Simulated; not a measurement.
Method: DFT PBE, scalar-relativistic, plane waves, PAW. All cells share a 420 eV cutoff and Γ-centred k meshes spaced at most about 0.3 Å⁻¹ (about 0.25 or finer for metals, 2π included). No spin polarisation in the final relaxations.

All energies are static (0 K, no zero-point motion).

Compare these two cells of Si₅Sn, each relaxed at this level.

A.

Space group Pmmm (No. 47). a = 3.307 Å, b = 3.365 Å, c = 9.199 Å, α = 90.00°, β = 90.00°, γ = 90.00°
```
atom  site  symmetry       x       y       z
  Si    2q       mm2  0.0000  0.0000  0.7707
  Si    2t       mm2  0.5000  0.5000  0.6458
  Si    1c       mmm  0.0000  0.0000  0.5000
  Sn    1f       mmm  0.5000  0.5000  0.0000
```

B.

Space group P6/mmm (No. 191). a = 5.383 Å, b = 5.383 Å, c = 4.164 Å, α = 90.00°, β = 90.00°, γ = 120.00°
```tsv
atom	site	symmetry	x	y	z
Si	3g	mmm	0.5000	0.5000	0.5000
Si	2c	-6m2	0.6667	0.3333	0.0000
Sn	1a	6/mmm	0.0000	0.0000	0.0000
```

Problem. Which form is favoured at zero pressure, and by what margin per atom?

Solution. A is lower, by 70 meV/atom. A has space group Pmmm (No. 47), 17.1 Å³/atom and no gap on its mesh; B has the CaCu5 type, space group P6/mmm (No. 191), 17.4 Å³/atom and no gap. Counting Si atoms around Sn (those within 1.25 times the shortest such distance or 1.15 times the sum of covalent radii; a plus sign parts nearer from farther groups; the shortest distance is added where it is long for a bond), A has Sn 10 from 3.2 Å and B has Sn 6+12 from 3.1 Å. Even the lower one lies +0.45 eV/atom against the reference forms of the elements (uncorrected), so neither is stable at this level. In A, Si on a site of symmetry mm2 has 5 Si at 2.49–2.62 Å and 4 Sn at 3.16 Å; Si on a second site of symmetry mm2 is surrounded by 9 Si at 2.62–2.71 Å, 1 Sn at 3.26 Å and 4 Si at 3.31–3.36 Å; Sn has 10 Si at 3.16–3.26 Å and 4 Sn at 3.31–3.36 Å; 1 more site not described. In B, around Si on a site of symmetry mmm lie 8 Si at 2.60–2.69 Å and 4 Sn at 3.40 Å; Si on a site of symmetry -6m2 is surrounded by 6 Si at 2.60 Å, 3 Sn at 3.11 Å and 3 Si at 3.11 Å; Sn has 6 Si at 3.11 Å and 12 Si at 3.40 Å. Both come from invented guesses. A third cell relaxed alike, in P-3m1, lies 120 meV/atom below the lower of the two.

Cells relaxed within their symmetry can be saddle points.

Time and hardware: 3 of the runs behind this (PBE cell relaxation; inputs of 6 atoms) took 2.5 to 3.7 min of wall time each, on one thread of Intel Xeon Platinum 8259CL (Skylake/Cascade Lake). Launch command: `dft run input.yaml --threads 1 --pin off --max-ram 2560MiB --backend cpu --events-out ev --progress --plain --runs-dir out`. The hosts were shared, so the times are rough. The program was a development build.
